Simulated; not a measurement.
# Structure search: one ZnGa₂O₂ candidate

The calculation used an electronic-structure code, DFT PBE, scalar-relativistic, plane waves, PAW. Cutoff 420 eV, Gaussian smearing, Γ-centred meshes. Cell and atoms relax first on a coarse mesh and then on a finer one. In between, the cell is made exact in the group found at 0.06 Å. In metals the finer mesh still leaves noise of several meV/atom or more. The steps can't lower the symmetry of their start. No spin polarisation in the relaxation; trial moments died out in a coarse test.

A trial structure of ZnGa₂O₂ was built thus: random cell by space group and Wyckoff sites (P6/mmm, No. 191). Lengths were set from tabulated atomic sizes, so they are only a guess.

```
Zn Ga O
1.0
     4.80212    0.00000    0.00000
    -2.40106    4.15876    0.00000
     0.00000    0.00000    3.63026
Zn Ga O
1 2 2
Direct
  0.00000 0.00000 0.00000
  0.33333 0.66667 0.00000
  0.66667 0.33333 0.00000
  0.33333 0.66667 0.50000
  0.66667 0.33333 0.50000
```

Energies over the elements count from the elements' standard structures at the same level (O₂ as a molecule), with no fitted energy shifts.

Question: What does it relax into?

Answer: The symmetry stays P6/mmm (No. 191). The volume per atom grows by 25.9 %, from 14.5 to 18.3 Å³. The shortest distance goes from 1.82 Å (Ga–O) to 1.81 Å (Ga–O). The ratio c/a of the conventional cell changes by a factor of 0.89. Conventional cell: a = 5.389 Å, c = 3.628 Å. Zn is surrounded by 6 Ga at 3.11 Å; Ga is surrounded by 2 O at 1.81 Å, 3 Zn at 3.11 Å and 3 Ga at 3.11 Å; around O lie 2 Ga at 1.81 Å.

Space group P6/mmm (No. 191). a = 5.389 Å, b = 5.389 Å, c = 3.628 Å, α = 90.00°, β = 90.00°, γ = 120.00°
```csv
atom,site,symmetry,x,y,z
Zn,1a,6/mmm,0.0000,0.0000,0.0000
Ga,2c,-6m2,0.3333,0.6667,0.0000
O,2d,-6m2,0.3333,0.6667,0.5000
```

Question: How does it come out in energy, and is it a metal?

Answer: The formation energy is −0.33 eV/atom. The gap on the 12×12×10 mesh of the 5-atom cell is 0 eV (a metal).

The last run used Gaussian smearing of 0.10 eV. Weakly bound directions are ill-defined at this level, which has no dispersion term. A structure relaxed within its symmetry needn't be a true minimum. In all, the 3 runs took 3.4 min on 1 thread of Intel(R) Xeon(R) Processor @ 2.70GHz (shared host). Another cell of ZnGa2O2 relaxed alike, in I4/mcm, lies 203 meV/atom lower, so this cell isn't the stable form at this level.
